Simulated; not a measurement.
A strain series on CaTiO3 built on the cubic perovskite prototype with r2SCAN; the unstrained cell is the r2SCAN minimum. (Calculated; spin-unpolarised; the phase may be known or hypothetical.)

Input of the unstrained run:
```yaml
crystal:
  lattice:
    - [3.8520182937, 0.0, 0.0]
    - [0.0, 3.8520182937, 0.0]
    - [0.0, 0.0, 3.8520182937]
  atoms:
    - { symbol: Ca, position: [0.0, 0.0, 0.0] }
    - { symbol: Ti, position: [0.5, 0.5, 0.5] }
    - { symbol: O, position: [0.5, 0.5, 0.0] }
    - { symbol: O, position: [0.5, 0.0, 0.5] }
    - { symbol: O, position: [0.0, 0.5, 0.5] }
kpoints:
  mp_grid: { grid: [6, 6, 6] }
  band_path:
    path: [[0.0, 0.0, 0.0], [0.0, 0.5, 0.0], [0.5, 0.5, 0.0], [0.5, 0.5, 0.5]]
    npoints: 1
hamiltonian:
  xc: r2scan
scf:
  occupations: { method: fixed }
  n_extra_bands: 5
output:
  forces: true
  stress: true
  eigenvalues: true
```

Its main results, and the levels near the gap at the points of the path (eV from the Fermi energy, bands numbered from 0, names kept under strain):
```
Crystal: 5 atoms, lattice volume = 57.156 Å³
Basis set: ecut = 500 eV, 1419 PW (Γ)
Symmetry: 48 space group operations
Space group: Pm-3m (ITA 221)
k-points: 20 of 216
Free energy (F): -6040.913346 eV
Fermi energy:    9.128683 eV
--- Stress (GPa, compression-positive) ---
        0.030954       0.000000       0.000000
        0.000000       0.030954       0.000000
        0.000000       0.000000       0.030954
  P = ⅓ Tr σ = 0.0310 GPa (0.310 kbar)
```
```tsv
point	band_17	band_18	band_19	band_20	band_21	band_22
Γ	-0.471	-0.471	-0.471	2.324	2.324	2.324
X	-2.031	-0.771	-0.771	2.508	4.342	4.342
M	-2.015	-1.770	-0.095	4.347	4.347	4.784
R	0.000	0.000	0.000	5.036	5.036	5.036
```

Another run changes these blocks:
```yaml
crystal:
  lattice:
    - [3.697937562, 0.0, 0.0]
    - [0.0, 3.697937562, 0.0]
    - [0.0, 0.0, 3.697937562]
  atoms:
    - { symbol: Ca, position: [0.0, 0.0, 0.0] }
    - { symbol: Ti, position: [0.5, 0.5, 0.5] }
    - { symbol: O, position: [0.5, 0.5, 0.0] }
    - { symbol: O, position: [0.5, 0.0, 0.5] }
    - { symbol: O, position: [0.0, 0.5, 0.5] }
```

```
Crystal: 5 atoms, lattice volume = 50.568 Å³
Basis set: ecut = 500 eV, 1309 PW (Γ)
Symmetry: 48 space group operations
Space group: Pm-3m (ITA 221)
k-points: 20 of 216
Free energy (F): -6040.340346 eV
Fermi energy:    10.899202 eV
--- Stress (GPa, compression-positive) ---
       30.983247       0.000000       0.000000
        0.000000      30.983247       0.000000
        0.000000       0.000000      30.983247
  P = ⅓ Tr σ = 30.9832 GPa (309.832 kbar)
```
```tsv
point	band_17	band_18	band_19	band_20	band_21	band_22
Γ	-0.369	-0.369	-0.369	2.562	2.562	2.562
X	-2.443	-0.707	-0.707	2.825	5.071	5.071
M	-2.256	-1.599	-0.120	5.080	5.080	5.494
R	0.000	0.000	0.000	5.919	5.919	5.919
```

Question: Which strain is this, and what did it do?

Answer: Isotropic -4.0 % on every length, atoms relaxed again. r2SCAN: the gap goes from 2.324 to 2.562 eV (+0.238 eV).

Isotropic -3.0 % on every length. The input changes in these blocks:
```yaml
crystal:
  lattice:
    - [3.7364577449, 0.0, 0.0]
    - [0.0, 3.7364577449, 0.0]
    - [0.0, 0.0, 3.7364577449]
  atoms:
    - { symbol: Ca, position: [0.0, 0.0, 0.0] }
    - { symbol: Ti, position: [0.5, 0.5, 0.5] }
    - { symbol: O, position: [0.5, 0.5, 0.0] }
    - { symbol: O, position: [0.5, 0.0, 0.5] }
    - { symbol: O, position: [0.0, 0.5, 0.5] }
output:
  forces: true
  stress: true
  eigenvalues: true
  write_density: true
  write_potential: true
  elf: true
  volumetric_format: npy
```

```
Crystal: 5 atoms, lattice volume = 52.165 Å³
Basis set: ecut = 500 eV, 1357 PW (Γ)
Symmetry: 48 space group operations
Space group: Pm-3m (ITA 221)
k-points: 20 of 216
Free energy (F): -6040.601498 eV
Fermi energy:    10.429865 eV
--- Stress (GPa, compression-positive) ---
       21.654940       0.000000       0.000000
        0.000000      21.654940       0.000000
        0.000000       0.000000      21.654940
  P = ⅓ Tr σ = 21.6549 GPa (216.549 kbar)
```
```tsv
point	band_17	band_18	band_19	band_20	band_21	band_22
Γ	-0.403	-0.403	-0.403	2.507	2.507	2.507
X	-2.332	-0.733	-0.733	2.747	4.881	4.881
M	-2.194	-1.654	-0.113	4.889	4.889	5.316
R	0.000	0.000	0.000	5.687	5.687	5.687
```

r2SCAN: the gap goes from 2.324 to 2.507 eV (+0.183 eV).

Another run changes these blocks:
```yaml
crystal:
  lattice:
    - [3.7749779278, 0.0, 0.0]
    - [0.0, 3.7749779278, 0.0]
    - [0.0, 0.0, 3.7749779278]
  atoms:
    - { symbol: Ca, position: [0.0, 0.0, 0.0] }
    - { symbol: Ti, position: [0.5, 0.5, 0.5] }
    - { symbol: O, position: [0.5, 0.5, 0.0] }
    - { symbol: O, position: [0.5, 0.0, 0.5] }
    - { symbol: O, position: [0.0, 0.5, 0.5] }
```

```
Crystal: 5 atoms, lattice volume = 53.795 Å³
Basis set: ecut = 500 eV, 1357 PW (Γ)
Symmetry: 48 space group operations
Space group: Pm-3m (ITA 221)
k-points: 20 of 216
Free energy (F): -6040.779078 eV
Fermi energy:    9.978794 eV
--- Stress (GPa, compression-positive) ---
       13.466148       0.000000       0.000000
        0.000000      13.466148       0.000000
        0.000000       0.000000      13.466148
  P = ⅓ Tr σ = 13.4661 GPa (134.661 kbar)
```
```tsv
point	band_17	band_18	band_19	band_20	band_21	band_22
Γ	-0.430	-0.430	-0.430	2.448	2.448	2.448
X	-2.226	-0.751	-0.751	2.668	4.696	4.696
M	-2.134	-1.701	-0.107	4.703	4.703	5.137
R	0.000	0.000	0.000	5.463	5.463	5.463
```

Question: Which strain is this, and what did it do?

Answer: Isotropic -2.0 % on every length, atoms relaxed again. r2SCAN: the gap goes from 2.324 to 2.448 eV (+0.124 eV).

Isotropic -1.0 % on every length. The input changes in these blocks:
```yaml
crystal:
  lattice:
    - [3.8134981108, 0.0, 0.0]
    - [0.0, 3.8134981108, 0.0]
    - [0.0, 0.0, 3.8134981108]
  atoms:
    - { symbol: Ca, position: [0.0, 0.0, 0.0] }
    - { symbol: Ti, position: [0.5, 0.5, 0.5] }
    - { symbol: O, position: [0.5, 0.5, 0.0] }
    - { symbol: O, position: [0.5, 0.0, 0.5] }
    - { symbol: O, position: [0.0, 0.5, 0.5] }
```

```
Crystal: 5 atoms, lattice volume = 55.459 Å³
Basis set: ecut = 500 eV, 1365 PW (Γ)
Symmetry: 48 space group operations
Space group: Pm-3m (ITA 221)
k-points: 20 of 216
Free energy (F): -6040.880709 eV
Fermi energy:    9.545345 eV
--- Stress (GPa, compression-positive) ---
        6.295459       0.000000       0.000000
        0.000000       6.295459       0.000000
        0.000000       0.000000       6.295459
  P = ⅓ Tr σ = 6.2955 GPa (62.955 kbar)
```
```tsv
point	band_17	band_18	band_19	band_20	band_21	band_22
Γ	-0.453	-0.453	-0.453	2.387	2.387	2.387
X	-2.126	-0.764	-0.764	2.588	4.516	4.516
M	-2.074	-1.739	-0.101	4.522	4.522	4.960
R	0.000	0.000	0.000	5.246	5.246	5.246
```

r2SCAN: the gap goes from 2.324 to 2.387 eV (+0.063 eV).

Time and hardware: 5 timed runs behind this (r2SCAN single point; inputs of 5 atoms) took 2 to 2.6 s of wall time each (median 2.2 s), on 2 threads of AMD EPYC 7R13 (Zen 3). Launch command: `dft run input.yaml --threads 2 --pin off --max-ram 29491MiB --backend cpu --events-out ev --progress --plain --runs-dir out`. The hosts were shared, so the times are rough. The program was a development build.
